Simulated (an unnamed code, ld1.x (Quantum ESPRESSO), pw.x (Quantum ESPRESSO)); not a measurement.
# From atom to crystal: ultrasoft potential for Re (Z = 75)

Re, ultrasoft, made with ld1.x (Quantum ESPRESSO) 7.5 (LDA (PW92), scalar-relativistic). Core [Xe] 4f14, reference 5d5 6s0.5 6p0 (charge +1.5). Waves: 6s (bound): rcut 2.55, rcutus 2.85 bohr; 6s channel at 0.3 Ry: rcut 2.55, rcutus 2.85 bohr; 6p (bound, empty): rcut 2.80, rcutus 3.10 bohr; 6p channel at -0.45 Ry: rcut 2.80, rcutus 3.10 bohr; 5d (bound): rcut 1.90, rcutus 2.15 bohr; 5d channel at -0.35 Ry: rcut 1.90, rcutus 2.15 bohr. Local part: all-electron potential smoothed inside 2.95 bohr (lloc = -2). Core correction: none. Augmentation charge: PSQ, radius 1.90 bohr.

Atomic tests: cutoffs needed: 21 Ry and 35 Ry (the cutoffs (Ry, on a coarse ladder) from which the occupation-weighted sum of valence levels, in a spherical-Bessel basis at the reference potential, stays within 10 and 1 mRy of its value at 400 Ry); ghost test: no extra level below or beside the all-electron valence levels (s, p, d, f tested) (spherical-Bessel basis up to 400 Ry, 20 bohr box); configuration tests: test run stopped at test 9 of 9 (negative rho).

Crystal test: fcc Re in pw.x 7.5, no spin, 15³ k-points, Fermi–Dirac smearing 0.01 Ry, cutoffs 45/360 Ry. The reference is all-electron LAPW (unnamed code) with the same functional, mesh and smearing; V0 and B0 come from Birch–Murnaghan fits to the pressures at five volumes. Errors are pseudo minus all-electron; Δ is the rms difference of the E(V) curves that follow from these fits, minima aligned, over ±6 % about the mean V0. Mesh and smearing are coarse, so the numbers serve the comparison and aren't converged zero-temperature values; the lattice is a test structure that the element need not adopt.

| V (Å³/atom) | P all-electron (GPa) | P pseudo (GPa) |
| --- | --- | --- |
| 13.650 | 23.89 | 38.06 |
| 14.009 | 11.55 | 23.17 |
| 14.368 | 0.76 | 10.24 |
| 14.727 | -8.68 | -0.98 |
| 15.086 | -16.93 | -10.71 |

All-electron: a0 = 3.862 Å (V0 = 14.40 Å³/atom), B0 = 399.9 GPa.

Pseudopotential: mean pressure error (GPa): +9.84; a0 (Å): 3.888; a0 error (%): +0.69; B0 error (%): +8.2; Δ (meV/atom): 28.2. The largest radius (3.10 bohr) exceeds half the bond length (2.58 bohr), so the spheres overlap, which is one possible source of error among others. This is a poor potential for the solid. Atomic configuration tests: test run stopped at test 9 of 9 (negative rho).

At the middle volume, how do free energy and pressure move when the wave cutoff is lowered (ecutrho held at 360 Ry)?

| cutoff (Ry) | shift of F (meV/atom) | shift of P (GPa) |
| --- | --- | --- |
| 20 | +122.9 | -10.17 |
| 27 | +31.1 | -0.00 |
| 36 | +5.9 | -0.61 |

The run at the middle volume (120 k-points, 8 iterations) took about 9.9 s on one core of a shared host (Neoverse-V1, 64 threads, 503 GiB, load 24).
